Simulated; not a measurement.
**Ta, beta-Sn type: geometry optimisation**

The calculation used DFT, r2SCAN, plane waves (500 eV) with PAW, scalar-relativistic. (PAW data from PBE, frozen cores regenerated.)

k-point mesh 13×13×9, Fermi-Dirac smearing 0.1 eV, no spin polarisation. Cell and atoms relax.

Starting structure:

```
CELL_PARAMETERS angstrom
-2.58974 2.58974 1.41400
2.58974 -2.58974 1.41400
2.58974 2.58974 -1.41400
ATOMIC_POSITIONS crystal
Ta 0.00000 0.00000 0.00000
Ta 0.75000 0.25000 0.50000
```

**Question.** The pressure at the start is 3.2 GPa. By how much does the volume change?

**Answer.** From 18.97 to 18.45 Å³ per atom, -2.7 %. The final cell has a = 2.878 Å, b = 5.179 Å, c = 9.906 Å.

The cell has left the beta-Sn structure type; it ends in Fddd.

**Question.** How much energy does the relaxation gain?

**Answer.** 662.8 meV per atom.

The k-point mesh keeps fewer symmetry operations than the starting structure has, so the cell can leave it.

Timing: the r2SCAN relaxation behind this (2 atoms in its input) took 12 min on one thread of Intel Xeon Platinum 8259CL (Skylake/Cascade Lake). The host was shared, and the program was a development build.
